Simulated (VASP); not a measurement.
# ZnS: transport in the constant relaxation-time approximation, 8 variants

ZnS, F-43m (no. 216), 2 atoms in the cell.

| Functional | Variation | Dense mesh (KPOINTS_ELPH) | Electron mobility at 300 K (cm^2/(V s)) | Hole mobility at 300 K (cm^2/(V s)) | Electrons less holes for that mobility (10^18 cm^-3) | Holes less electrons for that mobility (10^18 cm^-3) | Seebeck coefficient under electron doping at 300 K (uV/K) | Time (s) |
|---|---|---|---|---|---|---|---|---|
| PBE | as recommended | 51 × 51 × 51 | 115 | 24 | 1.00 | 1.00 | -258 | 145 |
| PBEsol | as recommended | 51 × 51 × 51 | 122 | 24 | 1.00 | 1.00 | -251 | 144 |
| LDA | as recommended | 51 × 51 × 51 | 127 | 25 | 1.00 | 1.00 | -246 | 141 |
| r2SCAN | as recommended | 51 × 51 × 51 | 103 | 24 | 1.00 | 1.00 | -272 | 366 |
| PBE | range of temperatures, another relaxation time | 51 × 51 × 51 | 1149 | 238 | 1.00 | 1.00 | -258 | 164 |
| PBE | linear energy grid | 51 × 51 × 51 | 115 | 23 | 1.00 | 1.00 | -257 | 138 |
| PBE | band velocities written | 9 × 9 × 9 | 63 | 33 | 1.00 | 1.00 | -168 | 11 |
| PBE | carriers typed another way | 51 × 51 × 51 | 88 | 24 | 25.35 | 25.35 | -62 | 154 |

Limits: Conductivity, mobility and heat conductivity scale with the typed relaxation time, here the same at all temperatures, so the change of scattering with temperature is missing; convergence in the dense mesh isn't shown: a finer one can change the values by tens of percent, and electrons in a sharp valley severalfold.

## Input of the first row

INCAR:
```
ALGO     = Normal         # electronic algorithm
EDIFF    = 1E-8           # SCF threshold, eV
EFERMI   = MIDGAP       
ELPH_FERMI_NEDOS= 2001         
ELPH_ISMEAR= -24          
ELPH_MODE= TRANSPORT    
ELPH_SCATTERING_APPROX= CRTA         
ELPH_SELFEN_CARRIER_DEN= -1e20 -1e19 -1e18 -1e17 1e17 1e18 1e19 1e20
ELPH_SELFEN_TEMPS= 100 200 300 400 500
ENCUT    = 360            # plane-wave cutoff, eV
GGA      = PE             # functional
ISMEAR   = 0              # smearing method
KPAR     = 4            
LASPH    = T              # aspherical terms in the spheres
LCHARG   = F              # write CHGCAR
LREAL    = F              # projectors in reciprocal space
LWAVE    = F              # write WAVECAR
NELM     = 100            # most SCF steps
PREC     = Accurate       # precision mode
SIGMA    = 0.01           # smearing width, eV
TRANSPORT_NEDOS= 2001         
TRANSPORT_RELAXATION_TIME= 1E-14         
```

KPOINTS:
```
k-points
0
Gamma
  6 6 6
```

KPOINTS_ELPH:
```
Automatic mesh
0
Gamma
  51 51 51
  0 0 0
```

POSCAR:
```
ZnS
1.0
    0.0000000000      2.7020000000      2.7020000000
    2.7020000000      0.0000000000      2.7020000000
    2.7020000000      2.7020000000      0.0000000000
Zn S
1 1
Direct
    0.7500000000      0.7500000000      0.7500000000
    0.0000000000      0.0000000000      0.0000000000
```

Commands:
```
cat potpaw_PBE.64/Zn/POTCAR potpaw_PBE.64/S/POTCAR > POTCAR
mpirun -np 4 vasp_std > vasp.out
```

Changes of the last row against the first:
```
- ELPH_SELFEN_CARRIER_DEN = -1e20 -1e19 -1e18 -1e17 1e17 1e18 1e19 1e20
+ ELPH_SELFEN_CARRIER_PER_CELL = -0.05 -0.01 -0.001 0.001 0.01 0.05
```

VASP 6.6.1 took 145 s on 4 cores (Intel Xeon Platinum 8259CL @ 2.50GHz (Skylake/Cascade Lake)), a shared host.
